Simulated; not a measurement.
The calculation used DFT PBE, scalar-relativistic, plane waves, PAW. Each cell gets a short relaxation within its symmetry: 420 eV, a coarse mesh through Γ, smearing of 0.2 eV, at most 16 steps to 0.08 eV/Å and 0.8 GPa. No spin polarisation. Energies are free energies per atom, good to about 0.1 eV/atom between metallic cells, end volumes are rough, and groups of ends are read at 0.1 Å.

Two trial cells of Li3YIr3Pd, not yet relaxed:

A.

```xyz
8
Lattice="4.7729 0.0000 0.0000 0.0000 4.7729 0.0000 0.0000 0.0000 5.0986" Properties=species:S:1:pos:R:3 pbc="T T T"
Li    0.0000    0.0000    0.0000
Li    0.0000    2.3865    2.5493
Li    2.3865    0.0000    2.5493
Y     0.0000    0.0000    2.5493
Pd    2.3865    2.3865    0.0000
Ir    0.0000    2.3865    0.0000
Ir    2.3865    0.0000    0.0000
Ir    2.3865    2.3865    2.5493
```

B.

```xyz
8
Lattice="4.4858 0.0000 0.0000 0.0000 4.4858 0.0000 0.0000 0.0000 6.4545" Properties=species:S:1:pos:R:3 pbc="T T T"
Li    2.2429    0.0000    3.9852
Li    0.0000    2.2429    3.9852
Li    2.2429    2.2429    5.3765
Y     0.0000    0.0000    2.6203
Pd    2.2429    2.2429    1.5679
Ir    2.2429    0.0000    0.3412
Ir    0.0000    2.2429    0.3412
Ir    0.0000    0.0000    5.8081
```

**Question.** Which is lower as given, and which after relaxing?

**Answer.** As given, B is lower by 0.72 eV/atom. Relaxed, B is lower by 0.90 eV/atom, so the order holds. A goes from P4/mmm at 14.5 Å³/atom to Pm-3m at 16.4 Å³/atom and gains 0.11 eV/atom. B goes from P4mm at 16.2 Å³/atom to P4mm at 15.8 Å³/atom and gains 0.28 eV/atom. The closest pair in A goes from Ir–Pd, Li–Ir and Li–Y at 2.39 Å to Ir–Pd, Li–Ir and Li–Y at 2.53 Å. The closest pair in B goes from Ir–Ir at 2.45 Å to Li–Li at 2.53 Å. At the end: counting all near atoms (those within 1.25 times the shortest distance at each site; a plus sign parts nearer from farther groups; a slash parts the counts of unlike sites), A has Li 6, Y 6, Pd 6, Ir 6 and B has Li 8+4/13, Y 12+2, Pd 12+2, Ir 8+4/13.

Spin–orbit coupling, which can matter for Ir, is left out.

Of two of the runs behind this (PBE cell relaxation; inputs of 8 atoms), the shorter needed 15 s of wall time and the longer 36 s, on one thread of Intel Xeon 6975P-C (Granite Rapids). Launch command: `dft run input.yaml --threads 1 --pin off --max-ram 2560MiB --backend cpu --events-out ev --progress --plain --runs-dir out`. The hosts were shared with other jobs. The program was a development build.
